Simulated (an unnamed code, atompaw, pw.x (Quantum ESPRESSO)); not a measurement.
# pw.x on bcc Si: one setting changed

Potential: PAW, atompaw 4.2.0.5, PBE; core [Ne], reference 3s1 3p3; waves: 3s (bound): rc 1.98 bohr; 3s channel at -0.05 Ry: rc 2.50 bohr; 3p (bound): rc 2.50 bohr; 3p channel at 0.85 Ry: rc 2.50 bohr; local part: vpsmatchnc scheme with l = 2 at 0 Ry, radius 2.28 bohr; core correction: smooth core density matched at 1.94 bohr; augmentation: besselshape compensation charge, radius 2.44 bohr; PAW radius 2.50 bohr; waves and projectors: custom rrkj vanderbiltortho.

The reference run (k-mesh 15³, cutoffs 40/400 Ry, Fermi–Dirac 0.01 Ry, mixing_beta 0.4, conv_thr 1e-9, no spin) gives 1.24 GPa at 14.593 Å³/atom, where all-electron LAPW gives 0.35 GPa. This run, with its own iteration cap, changes k-mesh points per axis to 2.

```
&control
  calculation='scf', prefix='x', pseudo_dir='./', outdir='./tmp', tstress=.true., disk_io='none'
/
&system
  ibrav=0, nat=1, ntyp=1, ecutwfc=40, ecutrho=400, nbnd=9,
  occupations='smearing', smearing='fd', degauss=0.01
/
&electrons
  conv_thr=1e-09, mixing_beta=0.4, electron_maxstep=60
/
ATOMIC_SPECIES
Si 1.0 Si.UPF
CELL_PARAMETERS angstrom
  -1.53943562 1.53943562 1.53943562
  1.53943562 -1.53943562 1.53943562
  1.53943562 1.53943562 -1.53943562
ATOMIC_POSITIONS crystal
Si 0.0000 0.0000 0.0000
K_POINTS automatic
2 2 2 0 0 0
```

```bash
pw.x < Si.scf.in > Si.scf.out
```

Task: How does the run end?

Result: It converges in 9 iterations; the free energy moves by -1.81 eV/atom and the pressure by -16.46 GPa.

```
Message from routine setup:
     using ibrav=0 with symmetry is DISCOURAGED, use correct ibrav instead
     lattice parameter (alat)  =       5.0387  a.u.
     unit-cell volume          =      98.4784 (a.u.)^3
     number of electrons       =         4.00
     number of Kohn-Sham states=            9
     kinetic-energy cutoff     =      40.0000  Ry
     charge density cutoff     =     400.0000  Ry
     scf convergence threshold =      1.0E-09
     Exchange-correlation= SLA PW PBX PBC
     number of k points=     3  Fermi-Dirac smearing, width (Ry)=  0.0100
     iteration #  1     ecut=    40.00 Ry     beta= 0.40
     total energy              =     -46.83090685 Ry
     estimated scf accuracy    <       0.00221280 Ry
     iteration #  2     ecut=    40.00 Ry     beta= 0.40
     total energy              =     -46.83127082 Ry
     estimated scf accuracy    <       0.00082472 Ry
     iteration #  3     ecut=    40.00 Ry     beta= 0.40
     total energy              =     -46.83135805 Ry
     estimated scf accuracy    <       0.00000363 Ry
     iteration #  4     ecut=    40.00 Ry     beta= 0.40
     total energy              =     -46.83139318 Ry
     estimated scf accuracy    <       0.00000418 Ry
     iteration #  5     ecut=    40.00 Ry     beta= 0.40
     total energy              =     -46.83141582 Ry
     estimated scf accuracy    <       0.00000184 Ry
     iteration #  6     ecut=    40.00 Ry     beta= 0.40
     total energy              =     -46.83143730 Ry
     estimated scf accuracy    <       0.00000001 Ry
     iteration #  7     ecut=    40.00 Ry     beta= 0.40
     total energy              =     -46.83143732 Ry
     estimated scf accuracy    <          3.6E-09 Ry
     iteration #  8     ecut=    40.00 Ry     beta= 0.40
     total energy              =     -46.83143737 Ry
     estimated scf accuracy    <          5.7E-09 Ry
     iteration #  9     ecut=    40.00 Ry     beta= 0.40
     the Fermi energy is    10.8915 ev
!    total energy              =     -46.83143743 Ry
     estimated scf accuracy    <          7.5E-10 Ry
     smearing contrib. (-TS)   =      -0.00014406 Ry
     The total energy is F=E-TS. E is the sum of the following terms:
     one-electron contribution =       4.91726310 Ry
     hartree contribution      =       0.03272150 Ry
     xc contribution           =      -2.53940797 Ry
     ewald contribution        =     -10.00782043 Ry
     one-center paw contrib.   =     -39.23404957 Ry
     convergence has been achieved in   9 iterations
          total   stress  (Ry/bohr**3)                   (kbar)     P=     -152.13
     Message from routine punch:
     Nothing written, as per user request (disk_io='none')
```

The run took about 2.3 s on one core of a shared host (Intel(R) Xeon(R) Platinum 8124M CPU @ 3.00GHz, 72 threads, 138 GiB, load 16).

The version of Quantum ESPRESSO was 7.5.
